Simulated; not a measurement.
TiTe:

```
CELL_PARAMETERS angstrom
0.00000 3.05007 3.05007
3.05007 0.00000 3.05007
3.05007 3.05007 0.00000
ATOMIC_POSITIONS crystal
Ti 0.50000 0.50000 0.50000
Te 0.00000 0.00000 0.00000
```

The cell comes from a database or a generator and needn't be the stable form of this composition.

```yaml
Program: an electronic-structure code
Task: relaxation of cell and atoms
Functional: LDA
Potentials_or_basis: built-in PAW
Cutoff: "420 eV (not typed: the program's choice for these potentials)"
k_mesh: 8 × 8 × 8
Occupations: fermi-dirac, width 0.05 eV
Spin: no spin polarisation
```

At the start: volume 28.37 Å³/atom.

Question: How do energy, volume and symmetry change on relaxing?

Answer: It ends after 6 steps and the volume is 20.94 Å³/atom (-26.2 %); space group Fm-3m (No. 225, to 0.05 Å).

The path:
| step | energy change (eV) | largest force (eV/Å) | volume (Å³) |
| --- | --- | --- | --- |
| 1 | 0.0000 | 0.0000 | 56.75 |
| 2 | -0.6374 | 0.0000 | 48.85 |
| 3 | -0.8987 | 0.0000 | 41.72 |
| 4 | -0.8988 | 0.0000 | 41.93 |
| 5 | -0.8988 | 0.0000 | 41.88 |
| 6 | -0.8971 | 0.0000 | 41.88 |

Final structure:
```
Ti Te
1.0
     0.00000    2.75627    2.75627
     2.75627    0.00000    2.75627
     2.75627    2.75627    0.00000
Ti Te
1 1
Direct
  0.50000 0.50000 0.50000
  0.00000 0.00000 0.00000
```

Caveat: the volume moved by over 15 %; the plane-wave basis is chosen anew once the cell has moved, so the energies of steps on either side of that aren't comparable; the PAW data sets come from PBE, with cores solved anew for the run's functional, which leaves a small shift of forces and pressure.

Run time: the LDA cell relaxation behind this (2 atoms in its input) needed 6.4 s (wall time) on 2 threads of Intel Xeon Platinum 8259CL (Skylake/Cascade Lake), with a peak memory of 0.42 GiB. Launch command: `dft run input.yaml --threads 2 --pin off --max-ram 5632MiB --backend cpu --events-out ev --progress --plain --runs-dir out`. The host was shared, so the time is rough. The program was a development build.
